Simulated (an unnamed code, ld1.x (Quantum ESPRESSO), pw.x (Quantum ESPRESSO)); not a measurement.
## V (Z = 23): does the PAW potential hold in the solid?

- Element: vanadium
- Generator: ld1.x (Quantum ESPRESSO) 7.5
- Type: PAW
- Functional: PBE
- Relativity: scalar-relativistic
- Frozen core: [Ar]
- Valence charge: 5
- Reference configuration: 3d4 4s1 4p0
- Partial waves: 4s (bound): rcut 1.90, rcutus 2.65 bohr; 4s channel at 0.5 Ry: rcut 1.90, rcutus 2.65 bohr; 4p (bound, empty): rcut 2.30, rcutus 3.05 bohr; 4p channel at 0.55 Ry: rcut 2.30, rcutus 3.05 bohr; 3d (bound): rcut 1.35, rcutus 1.45 bohr; 3d channel at 2.15 Ry: rcut 1.35, rcutus 1.45 bohr
- Local potential: all-electron potential smoothed inside 2.85 bohr (lloc = -2)
- Core correction: none
- Augmentation charge: BESSEL, radius 1.40 bohr

Crystal test: fcc V in pw.x 7.5, no spin, 15³ k-points, Fermi–Dirac smearing 0.01 Ry, cutoffs 100/900 Ry. The reference is all-electron LAPW (unnamed code) with the same functional, mesh and smearing; V0 and B0 come from Birch–Murnaghan fits to the pressures at five volumes. Errors are pseudo minus all-electron; Δ is the rms difference of the E(V) curves that follow from these fits, minima aligned, over ±6 % about the mean V0. Mesh and smearing are coarse, so the numbers serve the comparison and aren't converged zero-temperature values; the lattice is a test structure that the element need not adopt.

```
V (Å³/atom)  P all-electron (GPa)  P pseudo (GPa)
     13.271                  9.40           15.23
     13.620                  4.23            9.36
     13.969                 -0.35            4.20
     14.318                 -4.40           -0.35
     14.667                 -7.98           -4.36
```

All-electron: a0 = 3.820 Å (V0 = 13.94 Å³/atom), B0 = 173.4 GPa.

Pseudopotential: mean pressure error (GPa): +4.64; a0 (Å): 3.852; a0 error (%): +0.83; B0 error (%): +1.7; Δ (meV/atom): 13.5. The largest radius (3.05 bohr) exceeds half the bond length (2.55 bohr), so the spheres overlap, which is one possible source of error among others. This is a poor potential for the solid. Atomic configuration tests: 1 of 7 tests not solved or not reliable.

**Question.** At the middle volume, how do free energy and pressure move when the wave cutoff is lowered (ecutrho held at 900 Ry)?

**Answer.**

```
cutoff (Ry)  shift of F (meV/atom)  shift of P (GPa)
         45                  +94.6             -8.60
         60                  +20.0             -0.12
         80                   +2.4             -0.24
```

The run at the middle volume (120 k-points, 9 iterations) took about 36 s on one core of a shared host (Neoverse-V1, 32 threads, 247 GiB, load 20).
